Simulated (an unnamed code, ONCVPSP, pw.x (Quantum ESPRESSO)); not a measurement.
# From atom to crystal: ONCV potential for tungsten

```
Element                 : W
Generator               : ONCVPSP 4.0.1.1 (patched build)
Type                    : optimised norm-conserving Vanderbilt (ONCV)
Functional              : PBE
Relativity              : scalar-relativistic
Frozen core             : [Xe] 4f14
Valence charge          : 6
Reference configuration : 5d4 6s2
Partial waves           : 6s: rc 2.30 bohr, ncon 4, nbas 8, qcut 2.5 1/bohr, 2 projectors, debl 2.8 Ha; p scattering state at 0.07 Ha: rc 2.75 bohr, ncon 3, nbas 7, qcut 2.9 1/bohr, 2 projectors, debl 2.8 Ha; 5d: rc 2.70 bohr, ncon 4, nbas 8, qcut 5 1/bohr, 2 projectors, debl 1.7 Ha
Local potential         : polynomial inside 2.05 bohr (lpopt 1, dvloc0 2 Ha)
Core correction         : Teter function, fcfact 2.75, rcfact 1
```

In the p channel the program set the typed energies aside and used 0.050, 2.850 Ha.

Atomic tests: cutoffs needed: 10 Ha and 12 Ha (the cutoffs (Ha) at which the residual kinetic energy of the hardest occupied pseudo-wave falls to 1 and 0.1 mHa per electron) The cutoffs count occupied waves only; projector 2 of the s channel, the hardest unoccupied one, needs 27 Ha at the loose tolerance.; ghost test: no bound ghost flagged; GHOST(+) flagged for s at 77.2 eV, p at 101.9 eV; largest excitation error: +161 meV (all-electron minus pseudo) for 5d3 6s0, out of 4 test configurations.

Crystal test: fcc W in pw.x 7.5, no spin, 14³ k-points, Fermi–Dirac smearing 0.01 Ry, cutoffs 50/200 Ry. The reference is all-electron LAPW (unnamed code) with the same functional, mesh and smearing; V0 and B0 come from Birch–Murnaghan fits to the pressures at five volumes. Errors are pseudo minus all-electron; Δ is the rms difference of the E(V) curves that follow from these fits, minima aligned, over ±6 % about the mean V0. Mesh and smearing are coarse, so the numbers serve the comparison and aren't converged zero-temperature values; the lattice is a test structure that the element need not adopt.

All-electron: a0 = 4.039 Å (V0 = 16.47 Å³/atom), B0 = 280.9 GPa.

**Question.** How far does the potential miss the all-electron equation of state?

**Answer.** mean pressure error (GPa): -3.24; a0 (Å): 4.023; a0 error (%): -0.40; B0 error (%): -3.7; Δ (meV/atom): 12.1.

```csv
V (Å³/atom),P all-electron (GPa),P pseudo (GPa)
15.654,15.90,11.43
16.066,7.42,3.66
16.478,-0.06,-3.21
16.890,-6.66,-9.28
17.302,-12.47,-14.65
```

**Question.** At the middle volume, how do free energy and pressure move when the wave cutoff is lowered (ecutrho kept at four times it)?

**Answer.**

```csv
cutoff (Ry),shift of F (meV/atom),shift of P (GPa)
22,+25.2,-2.45
30,+2.8,+0.00
40,+1.3,-0.03
```

The run at the middle volume (104 k-points, 8 iterations) took about 6.3 s on one core of a shared host (Intel(R) Xeon(R) Platinum 8488C, 192 threads, 1488 GiB, load 37).
